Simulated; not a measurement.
Relaxing Sn₃Mo

Method: DFT PBE, scalar-relativistic, plane waves, PAW. Cutoff 420 eV, Γ-centred k mesh, Gaussian smearing, no spin polarisation in the final step.

The start puts Sn₃Mo on the BiF3 (D0_3) structure type (Fm-3m, No. 225), with Mo in place of Bi, Sn in place of F, at a guessed volume.

```
CELL_PARAMETERS angstrom
0.00000 3.74412 3.74412
3.74412 0.00000 3.74412
3.74412 3.74412 0.00000
ATOMIC_POSITIONS crystal
Sn 0.50000 0.50000 0.50000
Sn 0.25000 0.25000 0.25000
Sn 0.75000 0.75000 0.75000
Mo 0.00000 0.00000 0.00000
```

Cell and atoms relax at zero pressure; the relaxation can't lower the symmetry of the start. After a coarse first stage the cell is made exact in the group found at 0.06 Å.

Energies over the elements count from the elements' standard structures at the same level, with no empirical corrections.

(1) Which crystal results?

(2) What are its volume, energy, density and gap?

Answers

(1) It keeps Fm-3m (No. 225). The result has the BiF3 (D0_3) structure. Conventional cell: a = 7.116 Å. Around Sn on Wyckoff site b (1 atom of the primitive cell) lie 8 Sn at 3.08 Å and 6 Mo at 3.56 Å; Sn on Wyckoff site c (2 atoms of the primitive cell) has 4 Mo at 3.08 Å, 4 Sn at 3.08 Å and 6 Sn at 3.56 Å; Mo is coordinated by 8 Sn at 3.08 Å and 6 Sn at 3.56 Å.

Space group Fm-3m (No. 225). a = 7.116 Å, b = 7.116 Å, c = 7.116 Å, α = 90.00°, β = 90.00°, γ = 90.00°
```json
{"atom": "Sn", "site": "4b", "symmetry": "m-3m", "x": "0.5000", "y": "0.0000", "z": "0.0000"}
{"atom": "Sn", "site": "8c", "symmetry": "-43m", "x": "0.2500", "y": "0.7500", "z": "0.7500"}
{"atom": "Mo", "site": "4a", "symmetry": "m-3m", "x": "0.0000", "y": "0.0000", "z": "0.0000"}
```

(2) The volume per atom is 22.52 Å³ and the density is 8.33 g/cm³. The energy over the elements is 0.64 eV/atom and the gap on the 12×12×12 mesh is 0 eV (a metal).

The final run used a 12×12×12 mesh on its 4-atom cell and 0.10 eV smearing. For metals, differences of a few meV/atom aren't resolved. Symmetry constrained the relaxation, so the result can be a saddle point. The steps took about 60 core-seconds in all.

Cost: 3 runs of about 0.98 core-minutes in all, on Arm Neoverse V2 (shared hosts).